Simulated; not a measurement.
Theory: DFT PBE, scalar-relativistic, plane waves, PAW. All cells share a 420 eV cutoff and Γ-centred k meshes spaced at most about 0.3 Å⁻¹ (about 0.25 or finer for metals, 2π included). No spin polarisation in the final relaxations.

All energies are static (0 K, no zero-point motion).

Two relaxed structures of CaCd:

A.

```
Ca Cd
1.0
     3.96158    0.00000    0.00000
    -1.98079    3.43083    0.00000
     0.00000    0.00000    4.69889
Ca Cd
1 1
Direct
  0.00000 0.00000 0.00000
  0.66667 0.33333 0.50000
```

B.

```
Ca Cd
1.0
     0.00000    3.56757    3.56757
     3.56757    0.00000    3.56757
     3.56757    3.56757    0.00000
Ca Cd
1 1
Direct
  0.00000 0.00000 0.00000
  0.75000 0.75000 0.75000
```

**Question.** Which form is favoured at zero pressure, and by what margin per atom?

**Answer.** A is lower, by 0.49 eV/atom. A has the tungsten carbide type, space group P-6m2 (No. 187), 31.9 Å³/atom and no gap on its mesh; B has the zinc blende type, space group F-43m (No. 216), 45.4 Å³/atom and no gap. Counting all near atoms (those within 1.25 times the shortest distance at each site; a plus sign parts nearer from farther groups), A has Ca 6+6, Cd 6+6 and B has Ca 4, Cd 4. The denser one is the lower, and pressure would at first widen the difference. In A, around Ca lie 6 Cd at 3.28 Å; Cd has 6 Ca at 3.28 Å. In B, around Ca lie 4 Cd at 3.09 Å; Cd is surrounded by 4 Ca at 3.09 Å. Both come from invented guesses.

Cells relaxed within their symmetry can be saddle points.

Run times: of two of the runs behind this (PBE cell relaxation; inputs of 2 atoms), the shorter needed 59 s of wall time and the longer 4.4 min, on one thread of Arm Neoverse V2. Launch command: `dft run input.yaml --threads 1 --pin off --max-ram 2560MiB --backend cpu --events-out ev --progress --plain --runs-dir out`. The hosts were shared, and the program was a development build.
